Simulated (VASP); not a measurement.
# Settings for MgI₂: self-consistent run

MgI₂, P3m1 (no. 156), 3 atoms in the cell. SCAN; PAW potentials I, Mg (PBE set). VASP 6.6.1. The cell is changed on purpose: last atom moved by 0.05 Å along z, cell strained by +1.5% along z.

Wanted: energy within 0.5 meV/atom.

What the run is for: energy.

POSCAR:
```
MgI2
1.0
    4.1400000000      0.0000000000      0.0000000000
   -2.0700000000      3.5853451717      0.0000000000
    0.0000000000      0.0000000000      6.9832000000
I Mg
2 1
Direct
    0.6666666700      0.3333333300      0.7500000000
    0.3333333300      0.6666666700      0.2500000000
    0.0000000000      0.0000000000      0.0072674400
```

The series start from Plane-wave cutoff (eV): 260; k-point mesh: 6 × 6 × 3; Aspherical gradient terms in the spheres (LASPH): yes; Kinetic-energy density mixed (LMIXTAU): LMIXTAU=True; Placing of the Fermi level (EFERMI): EFERMI=MIDGAP. Each series keeps the choices made before it, and each single choice may use up half of a tolerance.

## Plane-wave cutoff (eV)

| Plane-wave cutoff (eV) | Energy less reference (meV/atom) | SCF iterations | Time (s) |
|---|---|---|---|
| 160 | 4.47 | 25 | 26 |
| 200 | 4.74 | 24 | 29 |
| 230 | 4.04 | 22 | 28 |
| 260 | 3.23 | 21 | 42 |
| 300 | 2.72 | 25 | 37 |
| 350 | 1.86 | 36 | 79 |
| 420 | 0.88 | 26 | 66 |
| 500 | 0.48 | 26 | 82 |
| 620 (reference) | 0.00 | 26 | 100 |

Chosen: 620; the next looser run is off by more than half of the tolerance, so convergence isn't shown beyond this value.

## k-point mesh

| k-point mesh | Energy less reference (meV/atom) | SCF iterations | Time (s) |
|---|---|---|---|
| 2 × 2 × 1 | 270.25 | 19 | 29 |
| 3 × 3 × 2 | 42.41 | 24 | 54 |
| 4 × 4 × 2 | 7.26 | 29 | 71 |
| 5 × 5 × 3 | 1.50 | 25 | 84 |
| 6 × 6 × 3 | 0.40 | 26 | 100 |
| 8 × 8 × 4 | 0.01 | 27 | 191 |
| 10 × 10 × 5 | 0.00 | 29 | 292 |
| 12 × 12 × 6 (reference) | 0.00 | 26 | 452 |

Chosen: 8 × 8 × 4, the loosest value from which every tighter one stays within half of the tolerance.

## Aspherical gradient terms in the spheres (LASPH)

| Aspherical gradient terms in the spheres (LASPH) | Energy less reference (meV/atom) | SCF iterations | Time (s) |
|---|---|---|---|
| yes | 0.00 | 27 | 191 |
| no | -0.19 | 26 | 164 |

Chosen: yes; no other choice that stays within half of the tolerance saves 30 % of the time.

## Kinetic-energy density mixed (LMIXTAU)

| Kinetic-energy density mixed (LMIXTAU) | Energy less reference (meV/atom) | SCF iterations |
|---|---|---|
| LMIXTAU=True | 0.00 | 27 |
| LMIXTAU=False | 0.00 | 15 |

Chosen: LMIXTAU=False; it ran faster than the first row here, though the host's load varied.

## Placing of the Fermi level (EFERMI)

| Placing of the Fermi level (EFERMI) | Energy less reference (meV/atom) | SCF iterations | Time (s) |
|---|---|---|---|
| EFERMI=MIDGAP | 0.00 | 15 | 88 |
| EFERMI=LEGACY | 0.00 | 15 | 90 |

Chosen: EFERMI=MIDGAP.

## All choices together

| Input | Energy less reference (meV/atom) |
|---|---|
| the program's defaults (naive) | 11.62 |
| chosen settings | 0.02 |
| reference settings throughout | 0.00 |

The chosen settings stay within the tolerance of the reference run, but the reference itself isn't shown to be converged in: Plane-wave cutoff (eV).

## The input

INCAR:
```
ALGO     = Normal         # electronic algorithm
EDIFF    = 1E-6           # SCF threshold, eV
EFERMI   = MIDGAP       
ENCUT    = 620            # plane-wave cutoff, eV
GGA_COMPAT= False        
ISIF     = 2              # what is computed and relaxed
ISMEAR   = 0              # smearing method
LASPH    = True           # aspherical terms in the spheres
LCHARG   = False          # write CHGCAR
LMIXTAU  = False        
LREAL    = False          # projectors in reciprocal space
LWAVE    = False          # write WAVECAR
METAGGA  = SCAN           # meta-GGA
NELM     = 120            # most SCF steps
PREC     = Accurate       # precision mode
SIGMA    = 0.03           # smearing width, eV
```

KPOINTS:
```
Automatic mesh
0
Gamma
  8 8 4
  0 0 0
```

Commands:
```
cat potpaw_PBE.64/I/POTCAR potpaw_PBE.64/Mg/POTCAR > POTCAR
mpirun -np 1 vasp_std > vasp.out
```

The chosen input took VASP 6.6.1 88 s on 1 core (Intel Xeon 6975P-C (Granite Rapids)), a shared host.

## An input that fails: damping step far too long

The electronic loop stops at its limit of 93 steps.

Changes against the starting input:
```
- ALGO = Normal
- NELM = 120
+ ALGO = Damped
+ NELM = 93
+ TIME = 2.0
```
